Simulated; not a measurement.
BaTiO3 at a changed volume: Ba-135 NMR of the central transition

Cell: a structure deposited in the COD, relaxed with PBE at fixed cell and then changed (volume scaled by 1.04, ions relaxed).

```
Ba Ti O
1.0
     2.86488    1.65404    2.34823
    -2.86488    1.65404    2.34823
     0.00000   -3.30808    2.34823
Ba Ti O
1 1 3
Direct
  0.99543 0.99543 0.99543
  0.48124 0.48124 0.48124
  0.51134 0.51134 0.02195
  0.02195 0.51134 0.51134
  0.51134 0.02195 0.51134
```

Atom numbers follow the list; atoms alike are taken as one site, whose name carries the number of the first.

All values are calculated (DFT, PBE, plane waves and PAW, scalar-relativistic, 420 eV cutoff, Γ-centred 8×8×8 k-points, Fermi–Dirac smearing 0.02 eV), not measured.

Ba-135 has I = 3/2 and Q = 153.0 mb (Pyykkö 2018); at 14.1 T its Larmor frequency is ν₀ = 60.0 MHz (from the bare nuclear moment; shielding lowers the observed one by a per cent or two). Only the quadrupole interaction is simulated: positions count from each site's isotropic chemical shift, and J coupling is left out, as are shift anisotropy and dipolar coupling, which fast spinning averages.

Simulated pattern of one Ba site (fast magic-angle spinning, Gaussian broadening 0.03 kHz):

```csv
offset (kHz),height
-1.766,0
-1.696,4
-1.627,6
-1.557,6
-1.487,7
-1.418,7
-1.348,7
-1.278,7
-1.209,8
-1.139,8
-1.069,86
-1.000,74
-0.930,55
-0.860,49
-0.790,45
-0.721,44
-0.651,44
-0.581,46
-0.512,49
-0.442,55
-0.372,66
-0.303,100
-0.233,93
-0.163,0
```

(1) Which |C_Q| and η does the pattern imply?

Answers

(1) The pattern spans 1.46 kHz before broadening and its centre of gravity is at -0.683 kHz, which fixes P_Q; the places of the horns and steps fix η. That gives P_Q = 1.28 MHz, |C_Q| = 1.28 MHz and η = 0.00. The sign of C_Q can't be read from the pattern.

An axis of threefold or higher order runs through Ba, so V_zz lies along it and η is zero.

Without spin–orbit coupling (the program notes it for Ba) the gradients can shift by some per cent, and by up to a factor of two, as the program warns.

The relaxation (6 steps) took 46 s of wall time (46 s of CPU time) and 0.52 GiB at its peak, on 1 thread of Intel Xeon Platinum 8488C (Sapphire Rapids) (x86_64; 16 cores open to the job, memory cap 3.0 GiB, no GPU), a shared host with a load of 0.4 a core.
